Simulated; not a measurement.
The elements of this relaxed trial crystal are hidden behind letters.

```
lattice vectors (Å)
   5.6653    0.0000    0.0000
  -2.8326    4.9063    0.0000
   0.0000    0.0000    5.3086
fractional positions
X 0.0000 0.0000 0.9960
X 0.6749 0.6749 0.5005
X 0.3251 0.0000 0.5005
X 0.0000 0.3251 0.5005
Z 0.3333 0.6667 0.9988
Z 0.6667 0.3333 0.9988
Q 0.3333 0.6667 0.4116
Q 0.0000 0.0000 0.3635
Q 0.6667 0.3333 0.4116
Q 0.6986 0.6986 0.8561
Q 0.3014 0.0000 0.8561
Q 0.0000 0.3014 0.8561
```

Level of theory: DFT PBE, scalar-relativistic, plane waves, PAW. Cutoff 420 eV, Γ-centred 6×6×6 mesh (12-atom cell), Gaussian smearing of 0.02 eV, no spin polarisation.

- Space group: P31m (No. 157)
- Conventional cell: a = 5.665 Å, c = 5.309 Å
- Volume per atom: 12.30 Å³
- Density: 4.74 g/cm³
- Formation energy: −0.802 eV/atom
- Gap on the 6×6×6 mesh of the 12-atom cell: 1.85 eV

Energies are uncorrected and count from the elements' standard states at the same level.

Task: X is a p-block element of period 3, Z is a p-block element of period 5 and Q is a p-block element of period 2. Which elements are they?

Result: X = Al, Z = In, Q = N, so the formula is Al2InN3. Density times volume gives a mean mass of 4.74 × 12.30/1.6605 = 35.1 u per atom, and this set has 35.1 u. Around Al on a site of symmetry 3m lie 4 N at 1.86–1.95 Å; around In lie 4 N at 2.12–2.19 Å; around N on a site of symmetry 3 lie 3 Al at 1.97 Å and 1 In at 2.19 Å; 3 more sites not described. Other sets within the hints have nearly the same mass, so mass alone doesn't settle it; this one was computed.

Kohn–Sham gaps at this level usually fall short of measured ones. Symmetry constrained the relaxation, so the result can be a saddle point.

Wall-clock times with 12 atoms in the input, where recorded: PBE single point, 14 s; PBE cell relaxation (3 runs), 65 s to 3.1 min each. They ran on one thread of Intel Xeon at 2.5 GHz (Skylake/Cascade Lake). Launch command: `dft run input.yaml --threads 1 --pin off --max-ram 2560MiB --backend cpu --events-out ev --progress --plain --runs-dir out`. This isn't a like-for-like benchmark. The hosts were shared, so the times are rough. The program was a development build.
